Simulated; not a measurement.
**ThCr2Si2-type GdCu₂Si₂**

Level of theory: DFT, PBE+U (U_eff = 6 eV on Gd 4f), scalar-relativistic, collinear spin; plane waves to 420 eV with PAW datasets, 8×8×8 k-mesh, Gaussian smearing of 0.05 eV; PAW files: the program's generated set soft_2.

```xyz
5
Lattice="-2.0068 2.0068 4.9874 2.0068 -2.0068 4.9874 2.0068 2.0068 -4.9874" Properties=species:S:1:pos:R:3 pbc="T T T"
Gd    0.0000    0.0000    0.0000
Cu    0.0000    2.0068    2.4937
Cu    2.0068    0.0000    2.4937
Si    0.0000    0.0000    3.8019
Si    0.0000    0.0000    6.1729
```

The Crystallography Open Database holds a cell of this formula and space group, from which this one stands far in volume, proportions or bonds. The database's entry of this formula in the relaxed cell's space group, I4/mmm, has axes of 3.922 × 3.922 × 9.993 Å and 15.37 Å³/atom (1988), the relaxed one 4.014 × 4.014 × 9.975 Å and 16.07.

Magnetic state: ferromagnetic, site spin moments Gd 7.08 μB.

Cell and atoms are those of this level's equilibrium.

The cell has space group I4/mmm (read at 0.01 Å). In it the stress is 0.00, 0.00, 0.01, 0.00, 0.00, 0.00 GPa and the largest force component 0.002 eV/Å. Each change below starts from this cell, without further relaxation. Stress is in GPa, positive in compression, in the order xx, yy, zz, yz, xz, xy; energies are counted from the cell above and are free energies with the smearing's entropy, which match forces and stress in a metal.

What happens when atom 3 (Cu) is moved by 0.08 Å along z?

The energy changes by 19.3 meV per cell, and the force on it along the shift is -0.480 eV/Å (−F/u = 6.00 eV/Å²). Stress: 0.69, -0.42, 0.11, 0.00, 0.00, 0.00.
| atom | Fx (eV/Å) | Fy | Fz |
| --- | --- | --- | --- |
| Gd1 | 0.000 | 0.000 | 0.156 |
| Cu2 | 0.000 | 0.000 | -0.047 |
| Cu3 | 0.000 | 0.000 | -0.480 |
| Si4 | 0.000 | 0.000 | 0.197 |
| Si5 | 0.000 | 0.000 | 0.174 |
In a harmonic crystal the energy would rise by −½F·u = ½ × 6.00 × 0.08² eV = 19.2 meV, which matches.

What stress follows from an engineering strain of 1 % in yz, atoms carried along?

-0.01, 0.02, 0.03, -1.02, 0.00, 0.00 GPa; the energy changes by 2.5 meV per cell.
```tsv
atom	Fx (eV/Å)	Fy	Fz
Gd1	0.000	0.000	0.000
Cu2	0.000	0.042	-0.001
Cu3	0.000	-0.042	0.001
Si4	0.000	-0.026	0.003
Si5	0.000	0.026	-0.003
```
The change of the stress over the strain gives a clamped-atom stiffness of about 102 GPa for this component.
In a harmonic crystal the energy would rise by V(½Cε² − σ₀ε), with σ₀ the stress of the unstrained cell, = 2.6 meV, which matches.

All atoms and the cell are disturbed at random:
```
CELL_PARAMETERS angstrom
-1.94816 1.92896 4.96797
1.97305 -2.00813 5.00984
1.99179 2.05176 -4.99983
ATOMIC_POSITIONS crystal
Gd 0.99026 0.99170 0.97565
Cu 0.75540 0.24155 0.50123
Cu 0.24898 0.76846 0.52031
Si 0.38106 0.37072 0.99224
Si 0.62430 0.62757 0.01057
```
Give the energy change, the stress and the forces.

123.6 meV per cell; stress 4.40, 3.35, 1.72, 1.98, 0.82, -1.41 GPa.
| atom | Fx (eV/Å) | Fy | Fz |
| --- | --- | --- | --- |
| Gd1 | 0.329 | 0.405 | -0.278 |
| Cu2 | 0.353 | -0.307 | 0.248 |
| Cu3 | -0.768 | 0.164 | 0.093 |
| Si4 | 0.648 | 0.039 | 0.430 |
| Si5 | -0.562 | -0.301 | -0.492 |

Scalar-relativistic only: spin–orbit splittings of the heavy atoms' levels are missing. The run wasn't fully tested for a lower electronic state. Site moments are of spin, integrated over atomic spheres. Only parallel moments were tried, so the real magnetic order may be another.

Run times: 4 timed runs behind this (inputs of 5 atoms) took 17 to 75 s of wall time each, on 4 threads of Intel Xeon Platinum 8488C (Sapphire Rapids). Launch command: `dft run input.yaml --threads 4 --pin off --max-ram 8192MiB --backend cpu --events-out ev --progress --plain --runs-dir out`. The hosts were shared, and the program was a development build.
